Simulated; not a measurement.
# What settings do to one calculation: Si started on an Al site next to H started in the widest void in spinel ZnAl2O4, 15 atoms, charge 0

unnamed code (PAW, plane waves), atoms fixed. The base input:

```yaml
crystal:
  lattice:
    - [0.000000, 4.045403, 4.045403]
    - [4.045403, 0.000000, 4.045403]
    - [4.045403, 4.045403, 0.000000]
  atoms:
    - { symbol: Zn, position: [0.115456, 0.130150, 0.130990] }
    - { symbol: Zn, position: [0.873943, 0.871705, 0.874776] }
    - { symbol: Si, position: [0.509774, 0.501861, 0.491967] }
    - { symbol: Al, position: [0.504609, 0.487664, 0.990090] }
    - { symbol: Al, position: [0.504920, 0.992682, 0.501785] }
    - { symbol: Al, position: [0.989824, 0.512662, 0.492434] }
    - { symbol: O, position: [0.270007, 0.254362, 0.261011] }
    - { symbol: O, position: [0.273331, 0.264918, 0.704023] }
    - { symbol: O, position: [0.269861, 0.720416, 0.255944] }
    - { symbol: O, position: [0.719003, 0.277193, 0.258031] }
    - { symbol: O, position: [0.734470, 0.742627, 0.281977] }
    - { symbol: O, position: [0.732604, 0.727453, 0.738930] }
    - { symbol: O, position: [0.726711, 0.296863, 0.746197] }
    - { symbol: O, position: [0.297043, 0.738412, 0.736199] }
    - { symbol: H, position: [0.088253, 0.139168, 0.380133] }
kpoints:
  mp_grid: { grid: [2, 2, 2], shift: [0.5, 0.5, 0.5] }
hamiltonian:
  xc: pbesol
scf:
  occupations: { method: fermi_dirac, width: 0.01 }
output:
  forces: true
  eigenvalues: true
  stress: true
  populations: true
  write_density: true
  write_potential: true
  elf: true
  volumetric_format: npy
```

Command:

```sh
dft run in.yaml --threads 8 --pin off --max-ram 13300MiB --runs-dir r --events-out ev --progress --plain
```

It converged in 10 iterations and 0.6 s of wall time on 8 threads of an EPYC 9R45 processor, on a host shared with other runs; peak host memory 0.52 GiB; largest force component 6.01 eV/Å, pressure 14.10 GPa. The cutoff was the default, 420 eV. The base isn't a converged reference: it has few k points, and its atoms are unrelaxed. Each run below changes the keys shown and caps the iterations.

```tsv
run	changed	ending	iterations	free energy less the base (meV per atom)	rms change of forces (eV/Å)	change of pressure (GPa)	wall time (s, shared host)
1	ecutwfc 650 eV, dr2_threshold 1e-12, occupations methfessel_paxton, max_iter 90	converged	17	-4.2	0.003	-0.01	0.9 CPU
2	dr2_threshold 0.001, accuracy low (cutoff and grids as in the base), max_iter 60, total_charge 6	converged	9	other zero	3.290	12.19	0.6 CPU
3	mixing beta 0.4, accuracy high, max_iter 70, total_charge -1	converged	18	other zero	0.788	4.24	0.8 CPU
4	xc_grid 3 (2 is the default), max_iter 100, k points a 3×3×3 mesh centred on Γ	converged	11	-1.8	0.133	-0.02	0.9 CPU
5	dispersion d4, max_iter 90	converged	10	other zero	0.016	-2.52	0.6 CPU
6	width 2.0 eV, max_iter 90, k points a 1×1×2 mesh centred on Γ	converged	10	-788.7	1.126	24.63	0.4 CPU
```

«Other zero»: another functional, charge or dispersion term moves the zero of energy, so the difference says nothing of accuracy.

Task: Which changes leave the result alone, and which of the same physical model moves the forces most?

Result: None leaves the forces within 0.002 eV/Å. Run 6 (width 2.0 eV, max_iter 90, k points a 1×1×2 mesh centred on Γ) moves them most among the runs with the same functional, charge and dispersion term, by 1.126 eV/Å.
